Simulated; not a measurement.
A run on MgTe built on the rocksalt prototype left the output below. The starting cell comes from a relaxation with PBE.

The cell given to it:
```
CELL_PARAMETERS angstrom
0.00000 2.98791 2.98791
2.98791 0.00000 2.98791
2.98791 2.98791 0.00000
ATOMIC_POSITIONS crystal
Mg 0.00000 0.00000 0.00000
Te 0.50000 0.50000 0.50000
```

The output, standing remarks left out:
```
Functional definition: PBEsol
  exchange = pbesol_x
  correlation = pbesol_c
Crystal: 2 atoms, lattice volume = 53.350 Å³
Basis set: ecut = 420 eV, 1037 PW (Γ)
Bands: 17, of which v1, the nominal top of the filled ones, is band 13 counted from 1 (12 counted from 0)
Symmetry: 48 space group operations
Space group: Fm-3m (ITA 225)
k-points: 16 of 216
preconditioner: auto → none  [insulator: Δε(μ)=0.400 eV  σ=0.020 eV  ℏωp=14.4 eV]
SCF 1 converged in 7 iterations: F = -8815.203189 eV  dr2 = 3.05e-9
relax step 1: F+E_penalty+E_count = -8815.20318948 eV  P = -1.597 GPa  Ω = 53.350 Å³
SCF 2 converged in 5 iterations: F = -8815.211876 eV  dr2 = 7.46e-9
relax step 2: F+E_penalty+E_count = -8815.21187556 eV  P = +0.513 GPa  Ω = 51.029 Å³
SCF 3 converged in 4 iterations: F = -8815.212634 eV  dr2 = 1.47e-8
relax step 3: F+E_penalty+E_count = -8815.21263356 eV  P = -0.028 GPa  Ω = 51.574 Å³
SCF 4 converged in 5 iterations: F = -8815.212445 eV  dr2 = 1.36e-11
relax step 4: F+E_penalty+E_count = -8815.21244494 eV  P = -0.028 GPa  Ω = 51.574 Å³  (SCF on a basis re-selected at this cell)
Free energy (F): -8815.212445 eV
Fermi energy:    8.057064 eV
--- Per-component energies (eV) ---
  E_band       = -594.992203
  E_kinetic    = 257.976034
  E_local      = -2767.309506
  E_nonlocal   = -211.297210
  E_hartree    = 1338.679652
  E_xc         = -152.821521
  E_vxc        = -142.445496
  E_paw        = -4867.127226
  E_vpaw       = -409.275194
  E_ewald      = -2413.746132
  E_core_change = 0.433677
--- Stress (GPa, compression-positive) ---
       -0.028105       0.000000       0.000000
        0.000000      -0.028105       0.000000
        0.000000       0.000000      -0.028105
  P = ⅓ Tr σ = -0.0281 GPa (-0.281 kbar)
--- Relaxed structure (3 steps of the walk, 3 accepted, 1 SCFs on fresh bases) ---
  F+E_penalty+E_count = -8815.21244494 eV
  cell:  # Å, volume = 51.5745 Å³
    - [0.000000, 2.954394, 2.954394]
    - [2.954394, 0.000000, 2.954394]
    - [2.954394, 2.954394, 0.000000]
  atoms:
    - { symbol: Mg, position: [0.000000, 0.000000, 0.000000] }
    - { symbol: Te, position: [0.500000, 0.500000, 0.500000] }
```

Q: Write the input file that gave this output.

A:
```yaml
crystal:
  # lattice and atoms as above
kpoints:
  mp_grid: { grid: [6, 6, 6] }
hamiltonian:
  xc: pbesol
scf:
  occupations: { method: fermi_dirac, width: 0.02 }
relax:
  f_tol: 0.005
  cell: {}
```
The relax steps with a changing cell volume need the relax block with cell. Keys that aren't typed take their defaults; thresholds and the kind of smearing can't be read off these lines.

Command: `dft run input.yaml --threads 2 --pin off --max-ram 2211MiB --backend cpu --events-out ev --progress --plain --runs-dir out`. Wall time 1.6 s on 2 threads of Arm Neoverse V2, with other jobs on the host; peak host memory 0.3 GiB.

Values at 0 K without nuclear motion; spin polarisation is off, and the phase may be a hypothetical one.
